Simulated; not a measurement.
# Structure types of BaO compared at 46 GPa

Structure types of BaO are relaxed in primitive cells with their symmetry kept at 46 GPa, on PAW files; LAPW relaxes the small cells further and takes the PAW cell for the others (marked *). The enthalpy is E + pV at zero temperature, without zero-point motion. Only the types listed were tried, and differences under about 5 meV/atom are mesh noise. The real phase may be another.

All numbers are LDA results (scalar-relativistic) from the program, with Fermi–Dirac smearing of 0.1 eV, no spin polarisation. Methods: LAPW: all electrons, basis error target 0.5 meV/atom; PAW: frozen-core files, cutoff 420 eV.

k meshes: rocksalt 14×14×14, CsCl 11×11×11, zincblende 13×13×13, NiAs 9×9×5, anti NiAs 10×10×6.

Spin–orbit coupling is left out, which matters for the heavy atoms. The PAW files were made under PBE.

| start type | ends as | a, b, c (Å) | V (Å³/atom) | H − H(lowest), LAPW (meV/atom) |
| --- | --- | --- | --- | --- |
| rocksalt | rocksalt, Fm-3m | 4.943, 4.943, 4.943 | 15.09 | 456.2 |
| CsCl | CsCl, Pm-3m | 2.973, 2.973, 2.973 | 13.14 | 0.0 |
| zincblende | zincblende, F-43m | 5.118, 5.118, 5.118 | 16.76 | ? |
| NiAs* | NiAs, P6_3/mmc | 3.306, 3.306, 6.194 | 14.65 | 457.9 |
| anti NiAs* | anti NiAs, P6_3/mmc | 3.335, 3.335, 5.976 | 14.39 | ? |

Question: What belongs in the row "anti NiAs*", column "H − H(lowest), LAPW (meV/atom)"?

Answer: 224.5.

Question: What belongs in the row "zincblende", column "H − H(lowest), LAPW (meV/atom)"?

Answer: 1271.9.

Question: Split the lead of CsCl over anti NiAs into energy and pV.

Answer: For anti NiAs less CsCl: ΔE = -135.3 meV/atom, and p·ΔV = 46 GPa × +1.2530 Å³ × 6.242 meV/(GPa·Å³) = +359.8 meV/atom, together 224.5 meV/atom. CsCl wins by its smaller volume, against the internal energy.

Run times: 10 timed runs behind this (inputs of 2 to 4 atoms) needed 14 to 91 s of wall time each (median 48 s), on one thread of AMD EPYC 7R43 (Zen 3). Launch command: `dft run input.yaml --threads 1 --pin off --max-ram 3584MiB --backend cpu --events-out ev --progress --plain --runs-dir out`. The hosts were shared, so the times are rough. The program was a development build.
